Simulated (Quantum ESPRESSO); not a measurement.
Slab: Ni2C, a slab with vacuum.

```
Ni C
1.0
     2.49200    0.00000    0.00000
    -1.24600    2.15814    0.00000
     0.00000    0.00000   21.80200
Ni C
4 2
Cartesian
  0.0000 0.0000 6.5000
  0.0000 1.4388 8.5340
  1.2460 0.7194 10.5680
  0.0000 0.0000 12.6020
  0.0000 0.0000 15.3020
  0.0000 1.4388 15.3020
```

The cell was built by a generator and needn't be a form met in nature.

Base run:

- Program: Quantum ESPRESSO 7.5
- Functional: optB86b-vdW
- Potentials or basis: SSSP 1.3 efficiency PBE
- Cutoff: 748 eV
- Density cutoff: 5987 eV
- k mesh: 10 × 10 × 1
- Occupations: cold, width 0.15 eV
- Spin: collinear spin, ferromagnetic start
- Starting moments: [1.0, 1.0, 1.0, 1.0, 0.0, 0.0] μB

Its results: band gap on the k mesh none (metal or under the smearing width); net moment 2.76 μB per cell; site moments Ni +0.75, +0.76, +0.69; C -0.01, +0.00 μB; largest force 0.401 eV/Å.

The run is repeated on the same cell with these changes: functional from optB86b-vdW to LDA; potentials or basis from SSSP 1.3 efficiency PBE to PseudoDojo 0.4.1 SR LDA standard; cutoff from 748 eV to 1333 eV; density cutoff from 5987 eV to 5333 eV. What comes out?

Band gap on the k mesh none (metal or under the smearing width); net moment 2.64 μB per cell; site moments Ni +0.69, +0.73, +0.72, +0.65; C -0.01, +0.00 μB; largest force 0.764 eV/Å.

Caveats: the potentials were made for another functional, which shifts forces and pressure (some runs).

Wall times with 6 atoms in the input: LDA single point, 5.6 min; optB86b-vdW single point, 11 min. They ran on one thread of Intel Xeon 6975P-C (Granite Rapids). Launch command: `OMP_NUM_THREADS=1 pw.x -in pw.in > pw.out`. The times give a sense of scale, and aren't a controlled comparison. The hosts were shared with other jobs, which can slow a run.
